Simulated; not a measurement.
A generator proposed this cell of Al₃Cu₂.

```
Al Cu
1.0
     3.97909    0.00000    0.00000
    -1.98955    3.44599    0.00000
     0.00000    0.00000    4.91980
Al Cu
3 2
Cartesian
  0.0000 0.0000 0.0000
  0.0000 2.2973 3.1680
  1.9895 1.1487 1.7518
  0.0000 2.2973 0.8188
  1.9895 1.1487 4.1010
```

The calculation used an electronic-structure code, DFT PBE, scalar-relativistic, plane waves, PAW. Cutoff 420 eV; k points 6×6×4 on the computed 5-atom cell (Γ-centred); Gaussian smearing, width 0.10 eV; no spin polarisation.

Energies over the elements count from the elements' standard structures at the same level, with no fitted energy shifts.

Problem. What does a single point on this coarse mesh give?

Solution. The pressure is 13.9 GPa (the mean over three directions, positive in compression), the largest force is 0.47 eV/Å, and the energy is −0.09 eV/atom against the elements. The shortest distance is 2.35 Å.

Problem. Is it a good guess?

Solution. A fair one: relaxing gains under 0.1 eV/atom (the start's value is from the coarse mesh, so the gain is rough) in 11 ionic steps and ends at −0.16 eV/atom on the finer mesh. The symmetry stays P-3m1 (No. 164). The volume per atom grows by 11.1 %, from 13.5 to 15.0 Å³. The shortest distance goes from 2.35 Å (Al–Cu) to 2.46 Å (Al–Cu). Conventional cell: a = 4.143 Å, c = 5.040 Å. Al on a site of symmetry -3m has 6 Cu at 2.52 Å and 6 Al at 2.98 Å; Al on a site of symmetry 3m has 5 Cu at 2.46–2.58 Å and 6 Al at 2.82–2.98 Å; Cu has 8 Al at 2.46–2.58 Å and 3 Cu at 2.88 Å.

The last run used a 12×12×8 mesh (in the run's order of axes) for its 5-atom cell and Gaussian smearing of 0.10 eV. The relaxation can't lower the symmetry of the start, and the grade says only how near the guess is to its own end. Symmetry constrained the relaxation, so the result can be a saddle point.

Wall-clock times with 5 atoms in the input, where recorded: PBE single point, 2.4 s; PBE cell relaxation (2 runs), 14 to 71 s each. They ran on one thread of Arm Neoverse V2. Launch command: `dft run input.yaml --threads 1 --pin off --max-ram 2560MiB --backend cpu --events-out ev --progress --plain --runs-dir out`. Each time covers all that its run computed. The hosts were shared, so the times are rough. The program was a development build.
